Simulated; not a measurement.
All numbers below come from an electronic-structure code, DFT PBE, scalar-relativistic, plane waves, PAW. Settings: cutoff 420 eV, Γ-centred meshes spaced at most about 0.3 Å⁻¹, and about 0.25 Å⁻¹ or finer for metals (2π included), Gaussian smearing. No spin polarisation.

These are static total energies at zero pressure.

Question: Which of these relaxed structures of ScGaTeSe2 is the lowest in energy?
A.

```
CELL_PARAMETERS angstrom
4.01893 0.00000 0.00000
0.00000 4.01893 0.00000
0.00000 0.00000 10.21111
ATOMIC_POSITIONS crystal
Sc 0.50000 0.50000 0.50000
Ga 0.00000 0.00000 0.50000
Te 0.50000 0.50000 0.00000
Se 0.50000 0.50000 0.25911
Se 0.50000 0.50000 0.74089
```

B.

```
CELL_PARAMETERS angstrom
3.90187 0.00000 0.00000
-1.95094 3.37912 0.00000
0.00000 0.00000 10.60724
ATOMIC_POSITIONS crystal
Sc 0.00000 0.00000 0.80933
Ga 0.66667 0.33333 0.19546
Te 0.33333 0.66667 0.00223
Se 0.66667 0.33333 0.68559
Se 0.00000 0.00000 0.30739
```

C.

```
CELL_PARAMETERS angstrom
4.40163 0.00000 0.00000
-2.20082 3.81193 0.00000
0.00000 0.00000 9.72432
ATOMIC_POSITIONS crystal
Sc 0.00000 0.00000 0.00000
Ga 0.00000 0.00000 0.50000
Te 0.33333 0.66667 0.50000
Se 0.33333 0.66667 0.14716
Se 0.33333 0.66667 0.85284
```

Answer: B. The next of these, C, lies 0.47 eV/atom higher. Forms: B P3m1; C P-6m2; A P4/mmm. Counting Se or Te atoms around Ga and Sc (for each partner element, those within 1.25 times its shortest distance or 1.15 times the sum of covalent radii, where it is the nearest in units of that sum or under 1.3; the shortest distance is added where it is long for a bond): B has Sc 6, Ga 6; C has Sc 6, Ga 3; A has Sc 2, Ga 8 from 3.8 Å. All come from invented guesses.

Weakly bound directions are ill-defined at this level, which has no dispersion term (P3m1, P-6m2), and this can change margins and order among such cells. Spin–orbit coupling, which can matter for Te, is left out. Cells relaxed within their symmetry can be saddle points. Some structure types and database cells were kept out of the candidates from the start, so a known form may be missing.
